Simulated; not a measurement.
The calculation used DFT PBE, scalar-relativistic, plane waves, PAW. All cells share a 420 eV cutoff and Γ-centred k meshes spaced at most about 0.3 Å⁻¹ (about 0.25 or finer for metals, 2π included). Spin is collinear.

Each guess is relaxed in cell and atoms at zero pressure, on a coarse mesh first where it starts far from rest and then on a converged one. The steps can't lower the symmetry of the start, but it can rise. Energies are static (0 K, no zero-point motion).

Two unrelaxed guesses for ZrNbTe₃:

A.

```xyz
5
Lattice="4.6856 0.0000 0.0000 0.0000 4.6856 0.0000 0.0000 0.0000 5.0438" Properties=species:S:1:pos:R:3 pbc="T T T"
Zr    2.3428    2.3428    2.6485
Nb    0.0000    0.0000    0.0000
Te    2.3428    2.3428    4.7962
Te    2.3428    0.0000    2.3918
Te    0.0000    2.3428    2.3918
```

B.

```xyz
5
Lattice="4.8258 0.0000 0.0000 0.0000 4.8258 0.0000 0.0000 0.0000 4.8258" Properties=species:S:1:pos:R:3 pbc="T T T"
Zr    0.0000    0.0000    0.0000
Nb    2.4129    2.4129    2.4129
Te    0.0000    2.4129    2.4129
Te    2.4129    0.0000    2.4129
Te    2.4129    2.4129    0.0000
```

Question: Do they relax into the same structure? If not, which is lower?

Answer: No. A ends lower, by 0.47 eV/atom. A: P4mm at 22.1 Å³/atom → P4mm at 39.1 Å³/atom; B: Pm-3m at 22.5 Å³/atom → Pm-3m (cubic perovskite type) at 31.2 Å³/atom. Counting Te atoms around Nb and Zr (those within 1.25 times the shortest such distance or 1.15 times the sum of covalent radii, 1.27 where that leaves under three; a plus sign parts nearer from farther groups; the shortest distance is added where it exceeds 1.18 times the sum of covalent radii), the end of A has Zr 1+4, Nb 4 and the end of B has Zr 12 from 3.8 Å, Nb 6. End of A. Conventional cell: a = 5.175 Å, c = 7.293 Å. Around Zr lie 1 Te at 2.61 Å, 4 Te at 2.86 Å and 4 Nb at 3.66 Å; Nb is surrounded by 4 Te at 2.90 Å and 4 Zr at 3.66 Å; Te on a site of symmetry 4mm has 1 Zr at 2.61 Å; 1 more site not described. End of B. Conventional cell: a = 5.381 Å. Around Zr lie 12 Te at 3.81 Å; Nb is surrounded by 6 Te at 2.69 Å; Te has 2 Nb at 2.69 Å, 4 Zr at 3.81 Å and 8 Te at 3.81 Å.

Ends held by symmetry can be saddle points. Neither end is the lowest form computed: that has space group P2_1/m (No. 11) and lies 0.64 eV/atom below the better end. Weakly bound directions are ill-defined at this level, which has no dispersion term (P4mm), and this can change margins and order among such cells. These runs have no spin–orbit coupling, which can matter for Te. Another magnetic order may lie lower. Some candidate types were left out of the draw beforehand, so a known form may be missing.
